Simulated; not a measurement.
**Gradients around a point defect in LiF with Sr replacing Li**

Defect: Sr replacing Li, cell charge +1, 54 atoms; a supercell of LiF (rock salt type, Fm-3m) built from an entry of the Crystallography Open Database (COD), with the ions relaxed around the defect (PBE).

```yaml
crystal:
  lattice:
    - [0.00000, 6.04200, 6.04200]
    - [6.04200, 0.00000, 6.04200]
    - [6.04200, 6.04200, 0.00000]
  atoms:
    - { symbol: Sr, position: [0.00000, 0.00000, 0.00000] }
    - { symbol: Li, position: [0.00000, 0.00000, 0.35011] }
    - { symbol: Li, position: [0.00000, 0.00000, 0.64989] }
    - { symbol: Li, position: [0.00000, 0.35011, 0.00000] }
    - { symbol: Li, position: [0.99814, 0.33395, 0.33395] }
    - { symbol: Li, position: [0.00000, 0.35011, 0.64989] }
    - { symbol: Li, position: [0.00000, 0.64989, 0.00000] }
    - { symbol: Li, position: [0.00000, 0.64989, 0.35011] }
    - { symbol: Li, position: [0.00186, 0.66605, 0.66605] }
    - { symbol: Li, position: [0.35011, 0.00000, 0.00000] }
    - { symbol: Li, position: [0.33395, 0.99814, 0.33395] }
    - { symbol: Li, position: [0.35011, 0.00000, 0.64989] }
    - { symbol: Li, position: [0.33395, 0.33395, 0.99814] }
    - { symbol: Li, position: [0.33395, 0.33395, 0.33395] }
    - { symbol: Li, position: [0.33836, 0.33836, 0.66164] }
    - { symbol: Li, position: [0.35011, 0.64989, 0.00000] }
    - { symbol: Li, position: [0.33836, 0.66164, 0.33836] }
    - { symbol: Li, position: [0.33836, 0.66164, 0.66164] }
    - { symbol: Li, position: [0.64989, 0.00000, 0.00000] }
    - { symbol: Li, position: [0.64989, 0.00000, 0.35011] }
    - { symbol: Li, position: [0.66605, 0.00186, 0.66605] }
    - { symbol: Li, position: [0.64989, 0.35011, 0.00000] }
    - { symbol: Li, position: [0.66164, 0.33836, 0.33836] }
    - { symbol: Li, position: [0.66164, 0.33836, 0.66164] }
    - { symbol: Li, position: [0.66605, 0.66605, 0.00186] }
    - { symbol: Li, position: [0.66164, 0.66164, 0.33836] }
    - { symbol: Li, position: [0.66605, 0.66605, 0.66605] }
    - { symbol: F, position: [0.16557, 0.16557, 0.16557] }
    - { symbol: F, position: [0.16557, 0.16557, 0.50328] }
    - { symbol: F, position: [0.18605, 0.18605, 0.81395] }
    - { symbol: F, position: [0.16557, 0.50328, 0.16557] }
    - { symbol: F, position: [0.16690, 0.50000, 0.50000] }
    - { symbol: F, position: [0.16690, 0.50000, 0.83310] }
    - { symbol: F, position: [0.18605, 0.81395, 0.18605] }
    - { symbol: F, position: [0.16690, 0.83310, 0.50000] }
    - { symbol: F, position: [0.18605, 0.81395, 0.81395] }
    - { symbol: F, position: [0.50328, 0.16557, 0.16557] }
    - { symbol: F, position: [0.50000, 0.16690, 0.50000] }
    - { symbol: F, position: [0.50000, 0.16690, 0.83310] }
    - { symbol: F, position: [0.50000, 0.50000, 0.16690] }
    - { symbol: F, position: [0.50000, 0.50000, 0.50000] }
    - { symbol: F, position: [0.50000, 0.50000, 0.83310] }
    - { symbol: F, position: [0.50000, 0.83310, 0.16690] }
    - { symbol: F, position: [0.50000, 0.83310, 0.50000] }
    - { symbol: F, position: [0.49672, 0.83443, 0.83443] }
    - { symbol: F, position: [0.81395, 0.18605, 0.18605] }
    - { symbol: F, position: [0.83310, 0.16690, 0.50000] }
    - { symbol: F, position: [0.81395, 0.18605, 0.81395] }
    - { symbol: F, position: [0.83310, 0.50000, 0.16690] }
    - { symbol: F, position: [0.83310, 0.50000, 0.50000] }
    - { symbol: F, position: [0.83443, 0.49672, 0.83443] }
    - { symbol: F, position: [0.81395, 0.81395, 0.18605] }
    - { symbol: F, position: [0.83443, 0.83443, 0.49672] }
    - { symbol: F, position: [0.83443, 0.83443, 0.83443] }
```

Atom numbers follow the list; atoms alike are taken as one site, whose name carries the number of the first.

The defect sits at fractional position (0.0000, 0.0000, 0.0000).

Level of theory: DFT, r2SCAN, plane waves and PAW, scalar-relativistic, 500 eV cutoff, Γ-centred 3×3×3 k-points, Fermi–Dirac smearing 0.01 eV, cell charge +1.

C_Q = eQV_zz/h, which is 24.18 MHz for Q = 1 b and V_zz = 10²¹ V/m²; η = (V_xx − V_yy)/V_zz.

Moments used: Q(87Sr) = 305.0 mb; Q(7Li) = -40.10 mb. A dash for C_Q marks nuclei without such a moment.

**Question.** List the sites by distance from the defect with their parameters.

**Answer.** The run is not spin-polarised.

```
site  atoms alike  distance (Å)  V_zz (10²¹ V/m²)     η  C_Q (MHz)
  Sr            1          0.00              0.00     –          0
 F30            6          2.25             -1.99  0.00          –
 Li2           12          2.99              0.12  0.43     -0.120
 F28            8          3.47              0.32  0.00          –
Li15            6          4.09            -0.049  0.00      0.048
 F32           12          4.50             -1.38  0.44          –
 Li5            8          4.93            -0.008  0.00      0.008
 F41            1          6.04              0.00     –          –
```

In the pure host every site is cubic and has no gradient, so all of these come from the defect and its images; values under about 0.05 can also be noise of the relaxation.

The impurity has 6 F at 2.25 Å.

The defect repeats with the cell of 54 atoms, so it feels its images. F32, Li5 and F41 lie about as near to a second image as to the first, so V_zz and η there (zeros too) aren't those beside a lone defect. The relaxation keeps the site symmetry m-3m of the start, so the impurity can't leave its site; a start off the site could end lower. A uniform background compensates the cell's charge. Without spin–orbit coupling (the program notes it for Sr) the gradients can shift by some per cent, and by up to a factor of two, as the program warns. With these PAW files V_zz is typically within 2 to 3 % of all-electron values, but misses above 10 % occur on Li. The cell keeps the host's lattice, and with the defect in it the r2SCAN pressure is 6 GPa (in a charged cell this depends on the convention for the mean potential).

Cost: the run behind this (54 atoms in its input) took 1.8 min (wall time) on one thread of Arm Neoverse V1, with a peak memory of 1.9 GiB. The command was `dft run input.yaml --threads 1 --pin off --max-ram 3072MiB --backend cpu --events-out ev --progress --plain --runs-dir out`. The machine was shared with other jobs. The program was a development build.
